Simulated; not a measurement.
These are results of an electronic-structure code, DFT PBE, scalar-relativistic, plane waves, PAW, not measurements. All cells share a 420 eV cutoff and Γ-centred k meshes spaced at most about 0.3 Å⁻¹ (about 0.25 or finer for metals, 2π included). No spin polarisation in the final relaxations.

Temperature and zero-point effects are left out.

Compare these two cells of GaAs, each relaxed at this level.

A.

```
CELL_PARAMETERS angstrom
3.81708 0.00000 0.00000
0.00000 3.81708 0.00000
0.00000 0.00000 6.81541
ATOMIC_POSITIONS crystal
Ga 0.50000 0.00000 0.00000
Ga 0.00000 0.50000 0.50000
As 0.00000 0.00000 0.25000
As 0.00000 0.00000 0.75000
```

B.

```
CELL_PARAMETERS angstrom
0.00000 2.69595 2.69595
2.69595 0.00000 2.69595
2.69595 2.69595 0.00000
ATOMIC_POSITIONS crystal
Ga 0.00000 0.00000 0.00000
As 0.50000 0.50000 0.50000
```

Question: Which is lower in energy, and by how much?

Answer: B is lower, by 221 meV/atom. A has space group P4_2/mmc (No. 131), 24.8 Å³/atom and no gap on its mesh; B has the rock salt type, space group Fm-3m (No. 225), 19.6 Å³/atom and no gap. Counting As atoms around Ga (those within 1.25 times the shortest such distance or 1.15 times the sum of covalent radii), A has Ga 4 and B has Ga 6. The denser one is the lower, and pressure would at first widen the difference. In A, Ga has 4 As at 2.56 Å; As has 4 Ga at 2.56 Å. In B, around Ga lie 6 As at 2.70 Å; As has 6 Ga at 2.70 Å. Both come from invented guesses. The part of the Crystallography Open Database at hand lists GaAs in space group No. 216, which no cell shown has.

Cells relaxed within their symmetry can be saddle points.

Of two of the runs behind this (PBE cell relaxation; inputs of 2 to 4 atoms), the shorter took 20 s of wall time and the longer 2.5 min, on one thread of AMD EPYC 7R43 (Zen 3) or Intel Xeon Platinum 8375C (Ice Lake). Launch command: `dft run input.yaml --threads 1 --pin off --max-ram 2048MiB --backend cpu --events-out ev --progress --plain --runs-dir out`. The hosts were shared, and the program was a development build.
